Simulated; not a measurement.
## LuBi (zincblende): gap against strain (uniaxial along x, other directions held)

Zincblende LuBi, relaxed with r2SCAN, then strained (uniaxial along x, other directions held; changes of length per length, axes as in the cell below) with the atoms relaxed again within the symmetry that is left. Space group F-43m (No. 216), cubic; a = 6.925 Å in the conventional setting, 41.51 Å³ an atom. Lu is surrounded by 4 Bi at 3.00 Å; Bi is surrounded by 4 Lu at 3.00 Å. Simulation only: spin-unpolarised, and no claim that this is the phase found in nature.

```
CELL_PARAMETERS angstrom
0.00000 3.46236 3.46236
3.46236 0.00000 3.46236
3.46236 3.46236 0.00000
ATOMIC_POSITIONS crystal
Lu 0.00000 0.00000 0.00000
Bi 0.25000 0.25000 0.25000
```

Gaps are the least over each mesh (r2SCAN 6×6×6, HSE06 4×4×4 when unstrained) and the special points, which keep their unstrained names; stress is the change from the unstrained cell, compression positive.

```csv
strain (%),"gap, r2SCAN (eV)","gap, HSE06 (eV)","edges, HSE06","stress along the strain, r2SCAN (GPa)","energy rise, r2SCAN (meV/atom)"
-2.88,1.710,2.028,X,+1.23,4.5
0.0,1.814,2.138,X,0.00,0.0
+2.15,1.755,2.078,X,-0.92,2.7
+2.5,1.746,2.068,X,-1.07,3.6
```

Between zero and the nearest strains the slope of the HSE06 gap against strain is +0.038 eV per percent for negative and -0.028 for positive strain; it falls either way, as happens when edge states split or other valleys take over.

Spin-orbit coupling is left out; in compounds of Pb, Bi, Tl or Hg it can lower a gap by up to about 1 eV, split its edges or invert the bands.

The meshes of the hybrids are coarse, so their gaps aren't converged to the digits shown.

Wall time of the runs with 2 atoms in the input: r2SCAN single point (4 runs), 4.5 to 20 s each; HSE06 single point (4 runs), 29 s to 2.2 min each. They ran on 2 to 4 threads (processor not recorded). The times give a sense of scale, and aren't a controlled comparison. The program was a development build.
